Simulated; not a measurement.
## Mn2VO3 (P4/mmm) at 3 levels of theory

One geometry, relaxed with PBE; plane waves with PAW potentials, scalar-relativistic. Collinear spin, ending at 4.6 μB a primitive cell. +U rows take U_eff V 3.25 eV, Mn 3.90 eV on the d shells. Gaps are the least over mesh and band path; pressure is positive in compression.

```cif
data_structure
_symmetry_space_group_name_H-M 'P 1'
_symmetry_Int_Tables_number 1
_cell_length_a 3.8875
_cell_length_b 3.8875
_cell_length_c 3.9783
_cell_angle_alpha 90.000
_cell_angle_beta 90.000
_cell_angle_gamma 90.000
_cell_volume 60.12
loop_
_atom_site_label
_atom_site_type_symbol
_atom_site_fract_x
_atom_site_fract_y
_atom_site_fract_z
_atom_site_occupancy
Mn1 Mn 0.00000 0.50000 0.00000 1
Mn2 Mn 0.50000 0.00000 0.00000 1
V1 V 0.00000 0.00000 0.50000 1
O1 O 0.50000 0.50000 0.00000 1
O2 O 0.00000 0.50000 0.50000 1
O3 O 0.50000 0.00000 0.50000 1
```

```tsv
level	cutoff (eV)	k mesh	gap (eV)	pressure (GPa)	largest moment (μB)
PBE	420	8×8×8	0	0.0	2.48
```

Question: What comes out on the same cell with r2SCAN, PBE+U?

Answer:
| level | cutoff (eV) | k mesh | gap (eV) | pressure (GPa) | largest moment (μB) |
| --- | --- | --- | --- | --- | --- |
| r2SCAN | 500 | 8×8×8 | 0 | 4.2 | 3.00 |
| PBE+U | 420 | 8×8×8 | 0 | 28.8 | 3.49 |

The state reached may not be the lowest one.

The structure comes from a generated guess; another structure or a mixture of phases may lie lower.

Run times: 5 of the runs behind this (inputs of 6 atoms) needed 95 s to 3.4 min of wall time each (median 2.6 min), on one thread of Intel Xeon at 2.7 GHz. For example: PBE+U single point, 2 min; PBE cell relaxation (2 runs), 2.6 to 3.4 min each; r2SCAN single point, 3.2 min. The times give a sense of scale, and aren't a controlled comparison. The hosts were shared, and the program was a development build.
